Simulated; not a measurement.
This trial cell of Ga2As5 was written down by chemical analogy (P3m1, No. 156). Its size is a guess.

```xyz
14
Lattice="3.9000 0.0000 0.0000 -1.9500 3.3775 0.0000 0.0000 0.0000 23.5000" Properties=species:S:1:pos:R:3 pbc="T T T"
Ga    0.0000    0.0000   20.4991
Ga    0.0000    2.2517   17.1010
Ga    0.0000    2.2517    3.9503
Ga    1.9500    1.1258    0.5499
As    1.9500    1.1258   12.8004
As    0.0000    2.2517   14.0506
As    0.0000    2.2517   19.5496
As    1.9500    1.1258   16.1492
As    0.0000    0.0000   22.9501
As    1.9500    1.1258    3.0010
As    0.0000    2.2517    6.3990
As    0.0000    0.0000    7.3508
As    0.0000    2.2517    9.4494
As    0.0000    0.0000   10.6996
```

Method: DFT PBE, scalar-relativistic, plane waves, PAW. Cutoff 420 eV, Gaussian smearing, Γ-centred meshes. Cell and atoms relax first on a coarse mesh, the cell is then made exact in the group found at 0.06 to 0.08 Å, and last on a converged mesh; the steps can't lower the symmetry of their start. No spin polarisation.

A guess keeps its type if space group and coordination stay and the shape of the cell changes little (axis ratios within about 15 %, angles within 6°); the volume may change.

Q: Does it keep its structure type, or change into something else?

A: It keeps its type. The symmetry stays P3m1 (No. 156). The volume per atom grows by 8.7 %, from 22.1 to 24.0 Å³. The shortest distance goes from 2.44 Å (Ga–As and As–As) to 2.43 Å (Ga–As). The ratio c/a of the conventional cell changes by a factor of 1.06. Counting neighbours within 15 % of an atom's shortest distance, the start has As 3/4, Ga 4 and the end As 3/4, Ga 4.

The last run used a 12×12×2 mesh (in the run's order of axes) for its 14-atom cell and Gaussian smearing of 0.10 eV. No dispersion correction is applied, so the spacing and binding between layers, chains or molecules are poorly described. A structure relaxed within its symmetry needn't be a true minimum.

In counts of neighbours, a slash parts the counts of unlike sites.

Cost: of two of the runs behind this (PBE cell relaxation; inputs of 14 atoms), the shorter needed 2.6 min of wall time and the longer 20 min, on one thread of AMD EPYC 7R43 (Zen 3). Launch command: `dft run input.yaml --threads 1 --pin off --max-ram 2560MiB --backend cpu --events-out ev --progress --plain --runs-dir out`. The hosts were shared, so the times are rough. The program was a development build.
